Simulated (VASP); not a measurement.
# Settings for GaN: G0W0 on PBEsol

GaN, F-43m (no. 216), 2 atoms in the cell. PBEsol, GW; PAW potentials Ga_d_GW, N_GW (PBE set). VASP 6.6.1.

Wanted: quasiparticle gap at the zone centre within 0.1 eV; correction of the gap between the band edges on the mesh within 0.1 eV.

GW scheme: G0W0; Iterations: 1.

Correction of the gap between the band edges on the mesh: the quasiparticle gap less the starting one, each between the band edges on the mesh, wherever they lie.

POSCAR:
```
GaN
1.0
    0.0000000000      2.2535006075      2.2535006075
    2.2535006075      0.0000000000      2.2535006075
    2.2535006075      2.2535006075      0.0000000000
Ga N
1 1
Direct
    0.0000000000      0.0000000000      0.0000000000
    0.2500000000      0.2500000000      0.2500000000
```

The series start from Grid for exchange (PRECFOCK): Normal; Response cutoff (eV): 100; Band count (at most all that the basis holds): filled + 1.5 x plane waves under ENCUTGW; Orbital cutoff (eV): 500; k mesh: 3 3 3; Frequency points: 48; Groups of k points: 4. Each series keeps the choices made before it, and each single choice may use up half of a tolerance. Times cover all steps of a run.

## Grid for exchange (PRECFOCK)

| Grid for exchange (PRECFOCK) | Quasiparticle gap at the zone centre (eV) | Correction of the gap between the band edges on the mesh (eV) | Time (s) |
|---|---|---|---|
| Normal | 2.60 | 0.99 | 7.3 |
| Fast | 2.59 | 0.98 | 5.6 |
| Low | 2.59 | 0.98 | 5.5 |

Chosen: Normal; no other choice that stays within half of the tolerance saves 30 % of the time.

## Response cutoff (eV)

| Response cutoff (eV) | Quasiparticle gap at the zone centre (eV) | Correction of the gap between the band edges on the mesh (eV) | Time (s) |
|---|---|---|---|
| 100 | 2.60 | 0.99 | 7.3 |
| 130 | 2.63 | 1.02 | 8.6 |
| 160 | 2.66 | 1.05 | 10 |
| 200 | 2.68 | 1.07 | 13 |
| 250 | 2.68 | 1.06 | 18 |
| 300 (reference) | 2.68 | 1.07 | 24 |

Chosen: 130, the loosest value from which every tighter one stays within half of the tolerance.

## Band count (at most all that the basis holds)

| Band count (at most all that the basis holds) | Quasiparticle gap at the zone centre (eV) | Correction of the gap between the band edges on the mesh (eV) | Time (s) |
|---|---|---|---|
| filled + 0.15 x plane waves under ENCUTGW | 2.65 | 1.04 | 5.2 |
| filled + 0.3 x plane waves under ENCUTGW | 2.61 | 1.00 | 5.4 |
| filled + 0.6 x plane waves under ENCUTGW | 2.62 | 1.01 | 5.9 |
| filled + 1.0 x plane waves under ENCUTGW | 2.64 | 1.03 | 7.0 |
| filled + 1.5 x plane waves under ENCUTGW | 2.63 | 1.02 | 8.6 |
| filled + 2.0 x plane waves under ENCUTGW (reference) | 2.63 | 1.02 | 9.7 |

Chosen: filled + 0.15 x plane waves under ENCUTGW.

## Orbital cutoff (eV)

| Orbital cutoff (eV) | Quasiparticle gap at the zone centre (eV) | Correction of the gap between the band edges on the mesh (eV) | Time (s) |
|---|---|---|---|
| 450 | 2.65 | 1.04 | 5.0 |
| 500 | 2.65 | 1.04 | 5.2 |
| 600 | 2.65 | 1.04 | 7.0 |
| 700 (reference) | 2.65 | 1.04 | 7.8 |

Chosen: 450.

## k mesh

| k mesh | Quasiparticle gap at the zone centre (eV) | Correction of the gap between the band edges on the mesh (eV) | Time (s) |
|---|---|---|---|
| 2 2 2 | 2.20 | 0.78 | 4.5 |
| 3 3 3 | 2.65 | 1.04 | 5.0 |
| 4 4 4 | 2.82 | 1.16 | 8.3 |
| 6 6 6 (reference) | 2.91 | 1.23 | 33 |

Chosen: 6 6 6; the next looser run is off by more than half of the tolerance, so convergence isn't shown beyond this value.

## Frequency points

| Frequency points | Quasiparticle gap at the zone centre (eV) | Correction of the gap between the band edges on the mesh (eV) |
|---|---|---|
| 8 | 3.08 | 1.40 |
| 16 | 2.44 | 0.75 |
| 32 | 2.91 | 1.23 |
| 48 | 2.91 | 1.23 |
| 72 | 2.89 | 1.20 |
| 96 (reference) | 2.88 | 1.20 |

Chosen: 32.

## Groups of k points

| Groups of k points | Quasiparticle gap at the zone centre (eV) | Correction of the gap between the band edges on the mesh (eV) | Time (s) |
|---|---|---|---|
| 4 | 2.91 | 1.23 | 48 |
| 2 | 2.91 | 1.23 | 55 |

Chosen: 4.

Also changed on the way: bands in all (NBANDS): 20.

A joint check of all choices isn't shown.

## The input

INCAR.step1:
```
SYSTEM = GaN
  PREC = Accurate
  ENCUT = 450
  ISMEAR = 0
  SIGMA = 0.05
  LASPH = .TRUE.
  LREAL = .FALSE.
  GGA = PS
  ALGO = Normal
  EDIFF = 1E-8
  NELM = 150
  LWAVE = .TRUE.
  LCHARG = .FALSE.
  KPAR = 4
```

INCAR.step2, as INCAR.step1 but for:
```
- ALGO = Normal
- NELM = 150
+ ALGO = Exact
+ NELM = 1
+ ISTART = 1
+ NBANDS = 20
+ LOPTICS = .TRUE.
```

INCAR.step3:
```
SYSTEM = GaN
  PREC = Accurate
  ENCUT = 450
  ISMEAR = 0
  SIGMA = 0.05
  LASPH = .TRUE.
  LREAL = .FALSE.
  GGA = PS
  ALGO = EVGW0
  NBANDS = 20
  NBANDSGW = 13
  ENCUTGW = 130
  NOMEGA = 32
  PRECFOCK = Normal
  ISTART = 1
  LWAVE = .FALSE.
  LCHARG = .FALSE.
  NELMGW = 1
  KPAR = 4
```

KPOINTS:
```
Automatic mesh
0
Gamma
  6 6 6
  0 0 0
```

Commands (each step's output is kept before the next begins):
```
cat potpaw_PBE.64/Ga_d_GW/POTCAR potpaw_PBE.64/N_GW/POTCAR > POTCAR
cp INCAR.step1 INCAR
mpirun -np 4 vasp_std > vasp.out
cp INCAR.step2 INCAR
mpirun -np 4 vasp_std > vasp.out
cp INCAR.step3 INCAR
mpirun -np 4 vasp_std > vasp.out
```

Limits: the sum over empty states is short: their number is 0.15 times that of the plane waves under the response cutoff.

The chosen input took VASP 6.6.1 48 s on 4 cores (Intel Xeon 6975P-C (Granite Rapids)), a shared host.

## An input that fails: LOPTICS left out

It runs to its end, but against the unchanged starting input it is off by 4.03 eV in the quasiparticle gap at the zone centre, 4.03 eV in the correction of the gap between the band edges on the mesh.

Changes against the starting input:
```
(step 2)
- LOPTICS = True
```
